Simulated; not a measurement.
## Zn3P2, before and after

The guess for Zn3P2 was made by a generator: random cell by space group and Wyckoff sites (P4mm, No. 99). Lengths were set from tabulated atomic sizes, so they are only a guess.

start.cif

```cif
data_structure
_symmetry_space_group_name_H-M 'P4mm'
_symmetry_Int_Tables_number 99
_cell_length_a 4.7812
_cell_length_b 4.7812
_cell_length_c 4.0483
_cell_angle_alpha 90.000
_cell_angle_beta 90.000
_cell_angle_gamma 90.000
_cell_volume 92.54
loop_
_atom_site_label
_atom_site_type_symbol
_atom_site_symmetry_multiplicity
_atom_site_Wyckoff_symbol
_atom_site_fract_x
_atom_site_fract_y
_atom_site_fract_z
_atom_site_occupancy
Zn1 Zn 2 c 0.00000 0.50000 0.53357 1
Zn2 Zn 1 b 0.50000 0.50000 0.94416 1
P1 P 1 a 0.00000 0.00000 0.42087 1
P2 P 1 b 0.50000 0.50000 0.32735 1
```

The calculation used DFT PBE, scalar-relativistic, plane waves, PAW. Cutoff 420 eV, Gaussian smearing, Γ-centred meshes. Cell and atoms relax first on a coarse mesh, the cell is then made exact in the group found at 0.06 to 0.08 Å, and last on a converged mesh; the steps can't lower the symmetry of their start. No spin polarisation.

end.cif

```cif
data_structure
_symmetry_space_group_name_H-M 'P4mm'
_symmetry_Int_Tables_number 99
_cell_length_a 3.8985
_cell_length_b 3.8985
_cell_length_c 6.0859
_cell_angle_alpha 90.000
_cell_angle_beta 90.000
_cell_angle_gamma 90.000
_cell_volume 92.50
loop_
_atom_site_label
_atom_site_type_symbol
_atom_site_symmetry_multiplicity
_atom_site_Wyckoff_symbol
_atom_site_fract_x
_atom_site_fract_y
_atom_site_fract_z
_atom_site_occupancy
Zn1 Zn 2 c 0.00000 0.50000 0.46117 1
Zn2 Zn 1 b 0.50000 0.50000 0.85583 1
P1 P 1 a 0.00000 0.00000 0.74237 1
P2 P 1 b 0.50000 0.50000 0.23900 1
```

The symmetry stays P4mm (No. 99). The volume per atom stays near 18.5 Å³. The shortest distance goes from 1.55 Å (Zn–P) to 2.33 Å (Zn–P). The ratio c/a of the conventional cell changes by a factor of 1.84. The end is written in a standard setting, so origin, axes and order of atoms can differ from the start's.

```yaml
Volume_per_atom: 18.50 Å³
Density: 4.63 g/cm³
Formation_energy: −0.02 eV/atom
Gap_on_the_8×8×6_mesh_of_the_5-atom_cell: 0 eV (a metal)
```

The zero of energy is the elements' standard structures at the same level; no fitted shifts are applied. The references include black phosphorus. The formation energy is too near zero to say whether this cell lies below the elements.

The last run used Gaussian smearing of 0.10 eV. The k mesh leaves some 4 meV/atom of noise in the energy of each metallic cell. The reference form of P is held partly by dispersion forces, which this level lacks. Symmetry constrained the relaxation, so the result can be a saddle point. Another cell of the same search, in R32, lies 71 meV/atom lower, so this cell isn't the stable form at this level.

Cost: 4 of the runs behind this (inputs of 5 atoms; 1 unconverged or failed) lasted 28 to 96 s of wall time each, on one thread of Arm Neoverse V1. Launch command: `dft run input.yaml --threads 1 --pin off --max-ram 2560MiB --backend cpu --events-out ev --progress --plain --runs-dir out`. The hosts were shared, and the program was a development build.
